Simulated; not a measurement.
**What DFT gives for KBr**

```xyz
2
Lattice="0.0000 3.3070 3.3070 3.3070 0.0000 3.3070 3.3070 3.3070 0.0000" Properties=species:S:1:pos:R:3 pbc="T T T"
K     0.0000    0.0000    0.0000
Br    3.3070    3.3070    3.3070
```

Single point with PBE, no spin polarisation. Cutoff 420 eV, PAW datasets, 7×7×7 Γ-centred k mesh, fermi-dirac filling (width 0.0127 eV).

(1) Is there a gap, and of what kind?

(2) What does the stress say?

(3) Describe some of the short contacts.

(4) Are the atoms at rest?

Origin: a known structure type with other elements, at an estimated volume, so it need not be a known compound.

## Answers

(1) The gap is 4.42 eV, direct at the points sampled.

(2) The pressure is 0.6 GPa (compression positive), so with the atoms held at these fractions the cell would first expand.

(3) K–Br at 3.31 Å: least valence density 0.07 e/Å³ and ELF 0.04 there, a closed-shell (ionic or weak) contact. Both are smooth PAW fields, read partly inside the augmentation spheres.

(4) The forces vanish by the symmetry of the sites.

Cost: the run behind this (2 atoms in its input) took 6.8 s of wall time on one thread (processor not recorded). The program was a development build.
